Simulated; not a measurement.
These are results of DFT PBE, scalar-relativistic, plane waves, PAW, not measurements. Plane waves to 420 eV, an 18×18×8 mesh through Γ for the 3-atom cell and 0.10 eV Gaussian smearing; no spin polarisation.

Formation energies are uncorrected and count from the elements' standard states at the same level.

Task: Propose a candidate for a trigonal metal that holds S and 1 more element, with a formation energy near −1.10 eV/atom and about 20 Å³ per atom, in a cell of 3 atoms. Its symmetry should be P-3m1 (No. 164).

Result: Zr2S, space group P-3m1 (No. 164). Zr has 3 S at 2.57 Å, 3 Zr at 3.23 Å and 9 Zr at 3.55–3.71 Å; around S lie 6 Zr at 2.57 Å.

```
Zr S
1.0
     3.54814    0.00000    0.00000
    -1.77407    3.07278    0.00000
     0.00000    0.00000    5.59907
Zr S
2 1
Direct
  0.33333 0.66667 0.27666
  0.66667 0.33333 0.72334
  0.00000 0.00000 0.00000
```

* Volume per atom: 20.35 Å³
* Density: 5.84 g/cm³
* Energy over the elements: −1.10 eV/atom
* Gap on the 18×18×8 mesh of the 3-atom cell: 0 eV (a metal)

The structure comes from a generated guess, relaxed at this level; another structure or a mixture of phases may lie lower. The answer needn't be unique; the calculation gave this one.

The reference form of S is held partly by dispersion forces, which this level lacks. A structure relaxed within its symmetry needn't be a true minimum.

Wall time of the runs with 3 atoms in the input, where recorded: PBE single point (2 runs), 1.6 to 6.3 s each; PBE cell relaxation (2 runs), 12 s to 1.9 min each. They ran on one thread of Arm Neoverse V2. Launch command: `dft run input.yaml --threads 1 --pin off --max-ram 2560MiB --backend cpu --events-out ev --progress --plain --runs-dir out`. Each time covers all that its run computed. The hosts were shared, and the program was a development build.
